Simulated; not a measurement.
All numbers below come from DFT PBE, scalar-relativistic, plane waves, PAW. All cells share a 420 eV cutoff and Γ-centred k meshes spaced at most about 0.3 Å⁻¹ (about 0.25 or finer for metals, 2π included). No spin polarisation.

All energies are static (0 K, no zero-point motion).

Two relaxed structures of GeSb₄Se:

A.

```
CELL_PARAMETERS angstrom
0.00000 4.36309 4.36309
4.36309 0.00000 4.36309
4.36309 4.36309 0.00000
ATOMIC_POSITIONS crystal
Ge 0.00000 0.00000 0.00000
Sb 0.37703 0.37703 0.37703
Sb 0.86890 0.37703 0.37703
Sb 0.37703 0.86890 0.37703
Sb 0.37703 0.37703 0.86890
Se 0.75000 0.75000 0.75000
```

B.

```
CELL_PARAMETERS angstrom
4.43082 0.00000 0.00000
0.00000 4.43082 0.00000
0.00000 0.00000 8.96849
ATOMIC_POSITIONS crystal
Ge 0.50000 0.50000 0.50000
Sb 0.50000 0.00000 0.73988
Sb 0.00000 0.50000 0.26012
Sb 0.50000 0.00000 0.26012
Sb 0.00000 0.50000 0.73988
Se 0.00000 0.00000 0.00000
```

**Question.** Which form is favoured at zero pressure, and by what margin per atom?

**Answer.** B is lower, by 222 meV/atom. A has space group F-43m (No. 216), 27.7 Å³/atom and no gap on its mesh; B has space group P4/mmm (No. 123), 29.3 Å³/atom and no gap. Counting Ge or Sb atoms around Se (for each partner element, those within 1.25 times its shortest distance or 1.15 times the sum of covalent radii, where it is the nearest in units of that sum or under 1.3; the shortest distance is added where it is long for a bond), A has Se 12 from 3.6 Å and B has Se 8 from 3.2 Å. A holds Sb–Sb bonds in all directions (shortest 3.04 Å); in B the shortest Sb–Sb distance is 3.13 Å, near bonding range too. The lower one is the more open, so pressure narrows the difference. Even the lower one lies +0.28 eV/atom against the reference forms of the elements (uncorrected), so neither is stable at this level. Both come from invented guesses. The lowest form computed isn't among them: it has space group P6/mmm (No. 191), 25.5 Å³/atom and lies 46 meV/atom below the best shown.

These runs have no spin–orbit coupling, which can matter for Sb. Cells relaxed within their symmetry can be saddle points. Some candidate types were left out of the draw beforehand, so a known form may be missing.
